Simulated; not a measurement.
A relaxed cell of ScAl2N3 is given with its symmetry left out. The cell was found from a structure generator's guess, not taken from experiment.

Computed with DFT PBE, scalar-relativistic, plane waves, PAW. Cutoff 420 eV, Γ-centred mesh, Gaussian smearing, no spin polarisation.

```
Sc Al N
1.0
     3.25375    0.00000    0.00000
    -1.62688    2.81783    0.00000
     0.00000    0.00000   15.58434
Sc Al N
2 4 6
Direct
  0.66667 0.33333 0.49773
  0.33333 0.66667 0.99773
  0.66667 0.33333 0.17202
  0.66667 0.33333 0.82854
  0.33333 0.66667 0.32854
  0.33333 0.66667 0.67202
  0.66667 0.33333 0.29482
  0.66667 0.33333 0.63650
  0.66667 0.33333 0.95039
  0.33333 0.66667 0.13650
  0.33333 0.66667 0.45039
  0.33333 0.66667 0.79482
```

Formation energies are uncorrected and refer to the elements' standard structures at the same level (N₂ as a molecule).

Task: Find its symmetry and describe it.

Result: P6_3mc (No. 186), with Sc and Al ordered on wurtzite sites. Conventional cell: a = 3.254 Å, c = 15.584 Å. Sc has 3 N at 2.02 Å and 1 N at 2.16 Å; around Al on its first site lie 4 N at 1.91–1.96 Å; around Al on its second site lie 4 N at 1.90–1.95 Å; around N on its first site lie 4 Al at 1.91–1.95 Å; 2 more sites not described.

Task: What is its formation energy per atom?

Result: −1.376 eV/atom.

Task: Is it a metal?

Result: No, the gap on the 12×12×2 mesh is 3.22 eV.

The last run used a 12×12×2 mesh (in the run's order of axes) for its 12-atom cell and Gaussian smearing of 0.02 eV. Kohn–Sham gaps at this level usually fall short of measured ones. Symmetry constrained the relaxation, so the result can be a saddle point. Another cell of ScAl2N3 relaxed alike, in P31m, lies 19 meV/atom lower, so this cell isn't the stable form at this level.

Wall times with 12 atoms in the input, where recorded: PBE single point, 13 s; PBE cell relaxation (3 runs), 1.9 min each. They ran on one thread of Intel Xeon at 2.5 GHz (Skylake/Cascade Lake). Launch command: `dft run input.yaml --threads 1 --pin off --max-ram 2560MiB --backend cpu --events-out ev --progress --plain --runs-dir out`. This isn't a like-for-like benchmark. The hosts were shared, so the times are rough. The program was a development build.
